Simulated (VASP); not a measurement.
Write the native input for VASP 6.6.1 that does the following.

- Task: relaxation of cell and atoms
- Functional: PBE
- Potentials or basis: VASP PAW PBE potentials, release 64 (Sc_sv)
- Cutoff: 520 eV
- k mesh: 16 × 16 × 2
- Occupations: methfessel-paxton, width 0.1 eV
- Spin: no spin polarisation
- Dipole correction: no
- Further INCAR settings: ALGO = Fast; EDIFF = 1e-07; IBRION = 2; EDIFFG = -0.01; NSW = 90; ISIF = 3

The structure of Sc (an interface model) lies in POSCAR:

```
Sc
1.0
    3.3185146300      0.0000000000      0.0000000000
   -1.6592573100      2.8739180000      0.0000000000
    0.0000000000      0.0000000000     46.4896499000
Sc
18
Direct
    0.0000000000      0.0000000000      0.0000000000
    0.3333330000      0.6666670000      0.0555555600
    0.0000000000      0.0000000000      0.1111111100
    0.3333330000      0.6666670000      0.1666666700
    0.0000000000      0.0000000000      0.2222222200
    0.3333330000      0.6666670000      0.2777777800
    0.6666670000      0.3333330000      0.3333333300
    0.0000000000      0.0000000000      0.3888888900
    0.6666670000      0.3333330000      0.4444444400
    0.0000000000      0.0000000000      0.5000000000
    0.6666670000      0.3333330000      0.5555555600
    0.0000000000      0.0000000000      0.6111111100
    0.3333330000      0.6666670000      0.6666666700
    0.6666670000      0.3333330000      0.7222222200
    0.3333330000      0.6666670000      0.7777777800
    0.6666670000      0.3333330000      0.8333333300
    0.3333330000      0.6666670000      0.8888888900
    0.6666670000      0.3333330000      0.9444444400
```

The cell was built by a generator and needn't be a form met in nature.

These files were run (other wordings do the same):

INCAR

```
SYSTEM = Sc
PREC = Accurate
ENCUT = 520
EDIFF = 1E-7
ISMEAR = 1
SIGMA = 0.1
LREAL = .FALSE.
LASPH = .TRUE.
NELM = 120
ALGO = Fast
ISIF = 3
LWAVE = .FALSE.
LCHARG = .FALSE.
GGA = PE
IBRION = 2
NSW = 90
EDIFFG = -0.01
LATTICE_CONSTRAINTS = .FALSE. .FALSE. .TRUE.
KPAR = 4
```

KPOINTS

```
Automatic mesh
0
G
  16 16 2
  0 0 0
```

Potentials or basis: VASP PAW PBE potentials, release 64 (Sc_sv).

Run with:

```sh
$ cat potpaw_PBE.64/Sc_sv/POTCAR > POTCAR
$ mpirun -np 4 vasp_std > vasp.out
```

Results of the run:

```
Relaxed volume                         : 24.79 Å³/atom
Relaxed cell                           : a = 3.319 Å, b = 3.319 Å, c = 46.779 Å, α = 90.00°, β = 90.00°, γ = 120.00°
Space group after relaxing (to 0.05 Å) : R-3m (No. 166)
Energy gained by relaxing              : 1.0 meV/atom
Ionic steps                            : 8
Pressure after relaxing                : -0.3 GPa
Largest force after relaxing           : 0.009 eV/Å
Band gap on the k mesh                 : none (metal or under the smearing width)
```

Wall time 2.5 h on 4 MPI ranks on Intel(R) Xeon(R) 6975P-C (Granite Rapids), with other jobs on the host, peak memory 2.1 GiB a rank.
